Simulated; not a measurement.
## Stability checks on a candidate for BeH2

It was reached by relaxing an invented guess, and it needn't be the stable form of this composition.

Theory: DFT PBE, scalar-relativistic, plane waves, PAW. The final run on the 18-atom cell used 420 eV, a Γ-centred 6×6×4 mesh, 0.02 eV smearing and no spin polarisation.

```yaml
crystal:
  lattice:
    - [5.99576, 0.00000, 0.00000]
    - [-2.99788, 5.19248, 0.00000]
    - [0.00000, 0.00000, 5.43760]
  atoms:
    - { symbol: Be, position: [0.27731, 0.47352, 0.91334] }
    - { symbol: Be, position: [0.52648, 0.80379, 0.24667] }
    - { symbol: Be, position: [0.19621, 0.72269, 0.58001] }
    - { symbol: Be, position: [0.72269, 0.52648, 0.41334] }
    - { symbol: Be, position: [0.47352, 0.19621, 0.74667] }
    - { symbol: Be, position: [0.80379, 0.27731, 0.08001] }
    - { symbol: H, position: [0.49454, 0.70556, 0.00273] }
    - { symbol: H, position: [0.21102, 0.50546, 0.66940] }
    - { symbol: H, position: [0.35753, 0.28531, 0.91813] }
    - { symbol: H, position: [0.07221, 0.35753, 0.08480] }
    - { symbol: H, position: [0.29444, 0.78898, 0.33606] }
    - { symbol: H, position: [0.64247, 0.71469, 0.41813] }
    - { symbol: H, position: [0.71469, 0.07221, 0.25147] }
    - { symbol: H, position: [0.92779, 0.64247, 0.58480] }
    - { symbol: H, position: [0.28531, 0.92779, 0.75147] }
    - { symbol: H, position: [0.50546, 0.29444, 0.50273] }
    - { symbol: H, position: [0.78898, 0.49454, 0.16940] }
    - { symbol: H, position: [0.70556, 0.21102, 0.83606] }
```

Energies over the elements count from the elements' standard structures at the same level (H₂ as a molecule), with no fitted energy shifts.

Task: These tests were run: energy against the elements; phonons at Γ. What do they show?

Result:

```
                       test                        result
energy against the elements                −0.034 eV/atom
               phonons at Γ  lowest optical mode 174 cm⁻¹
```

It fails none of these tests. Other phases of the system weren't compared here, so this isn't yet thermodynamic stability. Phonons away from Γ weren't computed.

With hydrogen, zero-point motion can shift formation energies by some tens of meV/atom. The run for the phonons used a 6×6×4 k mesh.

Wall-clock times, where recorded: PBE single point (18 atoms), 3.5 s; PBE cell relaxation (18 atoms), 43 s; PBE phonon run, 6 min. They ran on one thread of Arm Neoverse V1. Launch command: `dft run input.yaml --threads 1 --pin off --max-ram 2560MiB --backend cpu --events-out ev --progress --plain --runs-dir out`. Each time covers all that its run computed. The hosts were shared with other jobs. The program was a development build.
